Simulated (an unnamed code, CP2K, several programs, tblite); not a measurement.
Energy against volume for an ordered 4-atom cell of ZnSnSb2 on the zincblende lattice (R3m), at fixed shape and fractional coordinates, computed by several methods (PBE and r2SCAN, where shown, with plane waves in the unnamed code); the cell shown is that of r2SCAN. With free coordinates or axes held, a curve is too stiff, and on another method's shape its minimum isn't the method's own volume. Space group R3m (No. 160), trigonal; a = 4.466 Å, c = 21.895 Å in the conventional setting, 31.52 Å³ an atom. Around Zn lie 4 Sb at 2.62–2.76 Å; around Sn lie 4 Sb at 2.80–2.87 Å; around Sb lie 3 Zn at 2.62 Å and 1 Sn at 2.80 Å; around Sb lie 1 Zn at 2.76 Å and 3 Sn at 2.87 Å. These are computed values for a spin-unpolarised cell that may be hypothetical; none is a measurement. Energies count from each curve's lowest point; fits are third-order Birch-Murnaghan.

```cif
data_structure
_symmetry_space_group_name_H-M 'R3m:H'
_symmetry_Int_Tables_number 160
_cell_length_a 4.4661
_cell_length_b 4.4661
_cell_length_c 21.8951
_cell_angle_alpha 90.000
_cell_angle_beta 90.000
_cell_angle_gamma 120.000
_cell_volume 378.22
loop_
_atom_site_label
_atom_site_type_symbol
_atom_site_symmetry_multiplicity
_atom_site_Wyckoff_symbol
_atom_site_fract_x
_atom_site_fract_y
_atom_site_fract_z
_atom_site_occupancy
Zn1 Zn 3 a 0.66667 0.33333 0.32374 1
Sn1 Sn 3 a 0.33333 0.66667 0.17434 1
Sb1 Sb 3 a 0.33333 0.66667 0.30214 1
Sb2 Sb 3 a 0.00000 0.00000 0.11645 1
```

Question: GFN1-xTB (tblite), on the shape of the cell shown, as a cluster of 108 atoms at the zone centre, gives
```tsv
V (Å³/atom)	E (meV/atom)
27.736	59.56
29.627	6.75
31.518	0.00
33.409	28.19
35.300	81.70
```
What equilibrium volume and bulk modulus follow?

Answer: V₀ = 30.87 Å³ an atom and B₀ = 52 GPa.

PBE/SZV (CP2K), on the shape of the cell shown:
```
V (Å³/atom)  E (meV/atom)
     27.736        173.30
     29.627         65.91
     31.518         12.72
     33.409          0.00
     35.300         18.41
```
V₀ = 33.15 Å³ an atom and B₀ = 47 GPa.

Question: r2SCAN, on the shape of its own relaxed cell, gives
```tsv
V (Å³/atom)	E (meV/atom)
29.627	18.97
30.573	4.45
31.518	0.00
32.464	4.04
33.409	15.24
```
What equilibrium volume and bulk modulus follow?

Answer: V₀ = 31.51 Å³ an atom and B₀ = 48 GPa.

PBE/DZVP (CP2K), on the shape of the cell shown:
```tsv
V (Å³/atom)	E (meV/atom)
27.736	152.48
29.627	57.36
31.518	10.74
33.409	0.00
35.300	16.95
```
V₀ = 33.11 Å³ an atom and B₀ = 42 GPa.

light PBE (260 eV and a coarse mesh), on the shape of the cell shown:
```csv
V (Å³/atom),E (meV/atom)
28.997,67.84
30.258,46.62
31.518,11.77
32.779,0.00
34.040,8.38
35.300,12.22
```
The points scatter about the fit by more than 0.3 meV an atom, since at so low a cutoff the number of plane waves jumps with the volume, so no fit is quoted.

Wall times, where recorded: PBE single point in the unnamed code (6 runs, 4 atoms), 2.3 to 3.8 s each on 2 threads; r2SCAN single point in the unnamed code (5 runs, 4 atoms), 16 to 19 s each on 2 threads. They ran on Arm Neoverse V1. The times give a sense of scale, and aren't a controlled comparison. The hosts were shared, so the times are rough. The unnamed code was a development build.
